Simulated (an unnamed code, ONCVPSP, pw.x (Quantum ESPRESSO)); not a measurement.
**From atom to crystal: ONCV potential for B**

boron (B), optimised norm-conserving Vanderbilt (ONCV), made with ONCVPSP 4.0.1 (PBEsol, scalar-relativistic). Core [He], reference 2s2 2p1. Waves: 2s: rc 1.60 bohr, ncon 4, nbas 7, qcut 4.2 1/bohr, local; 2p: rc 4.00 bohr, ncon 5, nbas 10, qcut 4.2 1/bohr, 2 projectors, debl 0.9 Ha; d scattering state at 0.45 Ha: rc 3.65 bohr, ncon 5, nbas 8, qcut 3 1/bohr, 2 projectors, debl 2.7 Ha. Local part: the s channel. Core correction: none.

Atomic tests: cutoffs needed: 9.6 Ha and 39 Ha (the cutoffs (Ha) at which the residual kinetic energy of the hardest occupied pseudo-wave falls to 1 and 0.1 mHa per electron); ghost test: no bound ghost flagged; GHOST(+) flagged for d at 307.3 eV; largest excitation error: +487 meV (all-electron minus pseudo) for 2s1 2p0, out of 4 test configurations.

Crystal test: diamond B in pw.x 7.5, no spin, 11³ k-points, Fermi–Dirac smearing 0.01 Ry, cutoffs 95/380 Ry. The lattice is a test structure that the element need not adopt, and mesh and smearing are coarse.

pw.x input:

```
&control
  calculation='scf', prefix='x', pseudo_dir='./', outdir='./tmp', tstress=.true., disk_io='none'
/
&system
  ibrav=0, nat=2, ntyp=1, ecutwfc=95, ecutrho=380, nbnd=10,
  occupations='smearing', smearing='fd', degauss=0.01
/
&electrons
  conv_thr=1e-09, mixing_beta=0.4, electron_maxstep=70
/
ATOMIC_SPECIES
B 1.0 B.UPF
CELL_PARAMETERS angstrom
  0.00000000 2.01620173 2.01620173
  2.01620173 0.00000000 2.01620173
  2.01620173 2.01620173 0.00000000
ATOMIC_POSITIONS crystal
B 0.0000 0.0000 0.0000
B 0.2500 0.2500 0.2500
K_POINTS automatic
11 11 11 0 0 0
```

```bash
pw.x < B.scf.in > B.scf.out
```

Q: How does the run end?

A: It converges; the pressure is -59.92 GPa against 0.07 GPa from all-electron LAPW. The largest radius (4.00 bohr) exceeds half the bond length (1.65 bohr), so the spheres overlap, which is one possible source of error among others. This is a poor potential for the solid. The log shows:

```
     using ibrav=0 with symmetry is DISCOURAGED, use correct ibrav instead
     lattice parameter (alat)  =       5.3883  a.u.
     unit-cell volume          =     110.6187 (a.u.)^3
     number of electrons       =         6.00
     number of Kohn-Sham states=           10
     kinetic-energy cutoff     =      95.0000  Ry
     charge density cutoff     =     380.0000  Ry
     scf convergence threshold =      1.0E-09
     Exchange-correlation= PBESOL
     number of k points=    56  Fermi-Dirac smearing, width (Ry)=  0.0100
     iteration #  1     ecut=    95.00 Ry     beta= 0.40
     total energy              =     -11.34773824 Ry
     estimated scf accuracy    <       0.03231963 Ry
     iteration #  2     ecut=    95.00 Ry     beta= 0.40
     total energy              =     -11.34717182 Ry
     estimated scf accuracy    <       0.01005639 Ry
     iteration #  3     ecut=    95.00 Ry     beta= 0.40
     total energy              =     -11.34753559 Ry
     estimated scf accuracy    <       0.00008968 Ry
     iteration #  4     ecut=    95.00 Ry     beta= 0.40
     total energy              =     -11.34753836 Ry
     estimated scf accuracy    <       0.00000157 Ry
     iteration #  5     ecut=    95.00 Ry     beta= 0.40
     total energy              =     -11.34753850 Ry
     estimated scf accuracy    <       0.00000003 Ry
     iteration #  6     ecut=    95.00 Ry     beta= 0.40
     the Fermi energy is     5.5321 ev
!    total energy              =     -11.34753850 Ry
     estimated scf accuracy    <          7.5E-10 Ry
     smearing contrib. (-TS)   =      -0.00446725 Ry
     The total energy is F=E-TS. E is the sum of the following terms:
     one-electron contribution =       5.05404692 Ry
     hartree contribution      =       0.49288117 Ry
     xc contribution           =      -4.16551027 Ry
     ewald contribution        =     -12.72448907 Ry
     convergence has been achieved in   6 iterations
          total   stress  (Ry/bohr**3)                   (kbar)     P=     -599.19
     Message from routine punch:
     Nothing written, as per user request (disk_io='none')
```

Timing: one of the runs behind this, made with ONCVPSP, took 2.8 s of wall time on one thread (processor not recorded). The command was `oncvpsp.x < B.dat > B.out`.
